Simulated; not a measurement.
# Two states of Ni

```xyz
2
Lattice="1.3080 2.1589 0.0607 -1.2687 2.1362 0.0400 0.0337 0.0948 4.1262" Properties=species:S:1:pos:R:3 pbc="T T T"
Ni    0.0218    1.5022    1.0640
Ni    0.0339    2.8975    3.1615
```

The numbers come from plane-wave PAW DFT: r2SCAN, 500 eV, 8×8×5 (shifted by 0.5, 0, 0.5 steps) k points, fermi-dirac occupations (width 0.1 eV). Nothing was relaxed.

State A: Ni1 down, Ni2 down (collinear spin). State B: Ni1 up, Ni2 down (collinear spin).

Task: Which state is lower, and how do they differ?

Result: State A is lower by 87.4 meV an atom at zero smearing; in free energy at this smearing B lies +83.3 meV an atom from A.

```csv
state,free energy (meV/atom),largest moment in a small sphere (μB),net moment (μB/cell),gap on mesh (eV),pressure (GPa),largest force (eV/Å)
A,0.0,0.87,1.59,metal,-13.4,0.23
B,83.3,0.53,0.00,metal,-13.8,0.25
```

Origin: a cell with some sites substituted, so it need not be a known compound. Caveats: the k mesh is coarse if the cell is a metal; atoms or cell far from equilibrium.

Of two timed runs behind this (inputs of 2 atoms), the shorter took 3 min of wall time and the longer 4.1 min, on one thread (processor not recorded). The program was a development build.
